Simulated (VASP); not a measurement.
# KF: convergence, dipole of a molecule

KF, molecule in box, 2 atoms in the cell. PBE; PAW potentials F, K_sv (PBE set). VASP 6.6.1.

Wanted: dipole moment within 0.02 D; HOMO under the vacuum level within 0.05 eV; forces within 0.02 eV/Å.

Starting geometry: molecule relaxed first with the same functional.

POSCAR of the starting run:
```
KF
1.0
   11.8400000000      0.0000000000      0.0000000000
    0.0000000000     11.8400000000      0.0000000000
    0.0000000000      0.0000000000     11.8400000000
F K
1 1
Direct
    0.5020135888      0.4499696107      0.5778801098
    0.4979864112      0.5500303893      0.4221198902
```

The series start from vacuum between images (Å): 10; correction: IDIPOL 4 with LDIPOL; Cutoff ENCUT (eV): 525; ALGO: Normal; NCORE: 1. Each series keeps the choices made before it, and each single choice may use up half of a tolerance.

## Vacuum between images (Å)

| Vacuum between images (Å) | Dipole moment (D) | HOMO under the vacuum level (eV) | Forces, largest deviation (eV/Å) | SCF iterations | Time (s) |
|---|---|---|---|---|---|
| 6 | 8.211 | 4.801 | 0.006 | 20 | 9.9 |
| 8 | 8.209 | 4.828 | 0.002 | 24 | 24 |
| 10 | 8.208 | 4.832 | 0.001 | 26 | 60 |
| 15 (reference) | 8.209 | 4.833 | 0.000 | 27 | 147 |

Chosen: 8, the loosest value from which every tighter one stays within half of the tolerance.

## Correction

| Correction | Dipole moment (D) | HOMO under the vacuum level (eV) | Forces, largest deviation (eV/Å) | SCF iterations | Time (s) |
|---|---|---|---|---|---|
| IDIPOL 4 with LDIPOL | 8.209 | 4.828 | 0.000 | 24 | 24 |
| IDIPOL 4 alone | 8.367 | 4.893 | 0.109 | 23 | 28 |
| IDIPOL 4, no DIPOL | no result | no result | no result | 120 | 142 |

Chosen: IDIPOL 4 with LDIPOL; no other choice that stays within half of the tolerance saves 30 % of the time.

## Cutoff ENCUT (eV)

| Cutoff ENCUT (eV) | Dipole moment (D) | HOMO under the vacuum level (eV) | Forces, largest deviation (eV/Å) | SCF iterations | Time (s) |
|---|---|---|---|---|---|
| 400 | 8.215 | 4.844 | 0.001 | 23 | 20 |
| 460 | 8.210 | 4.830 | 0.001 | 24 | 27 |
| 525 | 8.209 | 4.828 | 0.002 | 24 | 24 |
| 725 (reference) | 8.210 | 4.831 | 0.000 | 24 | 54 |

Chosen: 400.

## ALGO

| ALGO | Dipole moment (D) | HOMO under the vacuum level (eV) | Forces, largest deviation (eV/Å) | SCF iterations | Time (s) |
|---|---|---|---|---|---|
| Normal | 8.215 | 4.844 | 0.000 | 23 | 20 |
| Fast | 8.215 | 4.846 | 0.001 | 27 | 20 |
| All | 8.215 | 4.844 | 0.000 | 25 | 19 |

Chosen: Normal.

## NCORE

| NCORE | Dipole moment (D) | HOMO under the vacuum level (eV) | Forces, largest deviation (eV/Å) | SCF iterations | Time (s) |
|---|---|---|---|---|---|
| 1 | 8.215 | 4.844 | 0.000 | 23 | 20 |
| 2 | 8.215 | 4.844 | 0.000 | 23 | 13 |
| 4 | 8.215 | 4.844 | 0.000 | 23 | 11 |

Chosen: 4, the fastest of those that stay within half of the tolerance.

## All choices together

| Input | Dipole moment (D) | HOMO under the vacuum level (eV) | Forces, largest deviation (eV/Å) | Time (s) |
|---|---|---|---|---|
| program defaults, 6 A between images, energy correction only (naive) | 8.511 | 4.956 | 0.213 | 4.3 |
| chosen settings | 8.215 | 4.844 | 0.002 | 11 |
| reference settings throughout | 8.211 | 4.836 | 0.000 | 171 |

The tolerance is met.

Values of the reference run: Forces: -0.002499, 0.06855, -0.1058, 0.002499, -0.06855, 0.1058 eV/Å.

## The input

INCAR:
```
ALGO = Normal
DIPOL = 0.5 0.5 0.5
EDIFF = 1E-6
ENCUT = 400
GGA = PE
IDIPOL = 4
ISMEAR = 0
ISYM = 0
LASPH = True
LCHARG = False
LDIPOL = True
LREAL = False
LVHAR = True
LWAVE = False
NCORE = 4
NELM = 120
PREC = Accurate
SIGMA = 0.01
```

KPOINTS:
```
Automatic mesh
0
Gamma
  1 1 1
  0 0 0
```

POSCAR:
```
KF
1.0
    9.8400000000      0.0000000000      0.0000000000
    0.0000000000      9.8400000000      0.0000000000
    0.0000000000      0.0000000000      9.8400000000
F K
1 1
Direct
    0.5024228549      0.4398008324      0.5937094004
    0.4975771451      0.5601991676      0.4062905996
```

Commands:
```
cat potpaw_PBE.64/F/POTCAR potpaw_PBE.64/K_sv/POTCAR > POTCAR
mpirun -np 4 vasp_gam > vasp.out
```

The chosen input took VASP 6.6.1 11 s on 4 cores (Intel Xeon Platinum 8375C @ 2.90GHz (Ice Lake)), a shared host.

## An input that fails: centre for the dipole at the corner of the box

It runs to its end, but against the unchanged starting input it is off by 65.194 D in the dipole moment, 0.363 eV in the HOMO under the vacuum level, 2.202 eV/Å in the forces.

Changes against the starting input:
```
- DIPOL = 0.5 0.5 0.5
+ DIPOL = 0.0 0.0 0.0
```
